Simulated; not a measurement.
**Gradients around a point defect in AlN with Sb replacing Al**

Defect: Sb replacing Al, neutral cell, 32 atoms; a supercell of AlN (wurtzite type, P6_3mc) built from a COD entry, with the ions relaxed around the defect (PBE).

Space group P3m1 (No. 156); a = 6.2260, c = 9.9620 Å, γ = 120.00°.

| site | Wyckoff | site symmetry | x | y | z |
| --- | --- | --- | --- | --- | --- |
| Sb | 1a | 3m. | 0.0000 | 0.0000 | 0.0085 |
| Al2 | 1a | 3m. | 0.0000 | 0.0000 | 0.4758 |
| Al3 | 3d | .m. | 0.0018 | 0.5009 | 0.9960 |
| Al4 | 3d | .m. | 0.9963 | 0.4981 | 0.5024 |
| Al9 | 3d | .m. | 0.1708 | 0.8292 | 0.2618 |
| Al10 | 3d | .m. | 0.1662 | 0.8338 | 0.7336 |
| Al15 | 1c | 3m. | 0.6667 | 0.3333 | 0.2459 |
| Al16 | 1c | 3m. | 0.6667 | 0.3333 | 0.7502 |
| N17 | 1a | 3m. | 0.0000 | 0.0000 | 0.2660 |
| N18 | 1a | 3m. | 0.0000 | 0.0000 | 0.6805 |
| N19 | 3d | .m. | 0.0037 | 0.5018 | 0.1875 |
| N20 | 3d | .m. | 0.9930 | 0.4965 | 0.6895 |
| N25 | 3d | .m. | 0.1746 | 0.8254 | 0.4506 |
| N26 | 3d | .m. | 0.1766 | 0.8234 | 0.9238 |
| N31 | 1c | 3m. | 0.6667 | 0.3333 | 0.4358 |
| N32 | 1c | 3m. | 0.6667 | 0.3333 | 0.9419 |

One atom of each set is listed.

The numbers come from a DFT calculation (r2SCAN, plane waves and PAW, scalar-relativistic, 500 eV cutoff, Γ-centred 4×4×2 k-points, Fermi–Dirac smearing 0.01 eV).

Conventions: |V_zz| ≥ |V_yy| ≥ |V_xx|, η = (V_xx − V_yy)/V_zz, C_Q = eQV_zz/h.

Moments used: Q(121Sb) = -543.0 mb; Q(14N) = 20.44 mb; Q(27Al) = 146.6 mb.

The last gradient column comes from a run on the pure host: its own cell of 4 atoms at the same lattice, r2SCAN, 12×12×7 k-points, ions relaxed with PBE. Small differences can come from the two k-meshes.

Task: What gradients do the nuclei at and around the defect feel?

Result: The run is not spin-polarised.

```json
{"site": "Sb", "atoms alike": "1", "distance (Å)": "0.00", "V_zz (10²¹ V/m²)": "-17.53", "η": "0.00", "C_Q (MHz)": "230", "V_zz (η) in the pure host": "Al 0.49 (0.00)"}
{"site": "N26", "atoms alike": "3", "distance (Å)": "2.08", "V_zz (10²¹ V/m²)": "2.66", "η": "0.23", "C_Q (MHz)": "1.32", "V_zz (η) in the pure host": "-0.028 (0.00)"}
{"site": "N17", "atoms alike": "1", "distance (Å)": "2.57", "V_zz (10²¹ V/m²)": "-3.53", "η": "0.00", "C_Q (MHz)": "-1.74", "V_zz (η) in the pure host": "-0.028 (0.00)"}
{"site": "Al3", "atoms alike": "3", "distance (Å)": "3.12", "V_zz (10²¹ V/m²)": "-0.78", "η": "0.23", "C_Q (MHz)": "-2.78", "V_zz (η) in the pure host": "0.49 (0.00)"}
{"site": "Al9", "atoms alike": "3", "distance (Å)": "3.12", "V_zz (10²¹ V/m²)": "-1.73", "η": "0.16", "C_Q (MHz)": "-6.13", "V_zz (η) in the pure host": "0.49 (0.00)"}
{"site": "N18", "atoms alike": "1", "distance (Å)": "3.27", "V_zz (10²¹ V/m²)": "0.20", "η": "0.00", "C_Q (MHz)": "0.100", "V_zz (η) in the pure host": "-0.028 (0.00)"}
{"site": "Al10", "atoms alike": "3", "distance (Å)": "3.27", "V_zz (10²¹ V/m²)": "2.07", "η": "0.07", "C_Q (MHz)": "7.32", "V_zz (η) in the pure host": "0.49 (0.00)"}
{"site": "N19", "atoms alike": "3", "distance (Å)": "3.59", "V_zz (10²¹ V/m²)": "-0.52", "η": "0.05", "C_Q (MHz)": "-0.255", "V_zz (η) in the pure host": "-0.028 (0.00)"}
{"site": "N32", "atoms alike": "1", "distance (Å)": "3.66", "V_zz (10²¹ V/m²)": "-0.50", "η": "0.00", "C_Q (MHz)": "-0.247", "V_zz (η) in the pure host": "-0.028 (0.00)"}
{"site": "Al15", "atoms alike": "1", "distance (Å)": "4.30", "V_zz (10²¹ V/m²)": "0.11", "η": "0.00", "C_Q (MHz)": "0.398", "V_zz (η) in the pure host": "0.49 (0.00)"}
{"site": "Al16", "atoms alike": "1", "distance (Å)": "4.42", "V_zz (10²¹ V/m²)": "0.99", "η": "0.00", "C_Q (MHz)": "3.50", "V_zz (η) in the pure host": "0.49 (0.00)"}
{"site": "N20", "atoms alike": "3", "distance (Å)": "4.45", "V_zz (10²¹ V/m²)": "-0.67", "η": "0.28", "C_Q (MHz)": "-0.331", "V_zz (η) in the pure host": "-0.028 (0.00)"}
{"site": "N31", "atoms alike": "1", "distance (Å)": "5.57", "V_zz (10²¹ V/m²)": "-0.052", "η": "0.00", "C_Q (MHz)": "-0.026", "V_zz (η) in the pure host": "-0.028 (0.00)"}
{"site": "Al4", "atoms alike": "3", "distance (Å)": "5.82", "V_zz (10²¹ V/m²)": "0.57", "η": "0.07", "C_Q (MHz)": "2.04", "V_zz (η) in the pure host": "0.49 (0.00)"}
```

The nearest sites are listed, then the nearest (where missing) and the farthest of each element: 14 of 16 sites, with |V_zz| up to 1.88 on the others.

Against the pure host, among the host's own atoms, the gradient tensor moves most on N17 at 2.57 Å, by 3.50 along its most changed direction (V_zz from -0.028 to -3.53); on Al4, the farthest listed (5.82 Å), it moves by 0.29. On Al3 and Al9 the largest value lies along another axis than in the host, so the two V_zz can't be compared directly.

The impurity has 3 N at 2.08 Å; also 1 N at 2.57 Å.

The defect repeats with the cell of 32 atoms, so it feels its images. Al3, N19, N32, Al15, Al16, N20 and N31 and others lie about as near to a second image as to the first, so V_zz and η there (zeros too) aren't those beside a lone defect. The relaxation keeps the site symmetry 3m of the start, so the impurity can move only along its axis; a start off the site could end lower. Without spin–orbit coupling (the program notes it for Sb) the gradients can shift by some per cent, and by up to a factor of two, as the program warns. The cell keeps the host's lattice, and with the defect in it the r2SCAN pressure is 7 GPa. At these positions the forces reach 0.5 eV/Å with r2SCAN.

Cost: of two timed runs behind this (inputs of 4 to 32 atoms), the shorter took 22 s of wall time and the longer 44 s, on one thread of Arm Neoverse N1 or Intel Xeon 6975P-C (Granite Rapids). Launch command: `dft run input.yaml --threads 1 --pin off --max-ram 3072MiB --backend cpu --events-out ev --progress --plain --runs-dir out`. The machines were shared, and the program was a development build.
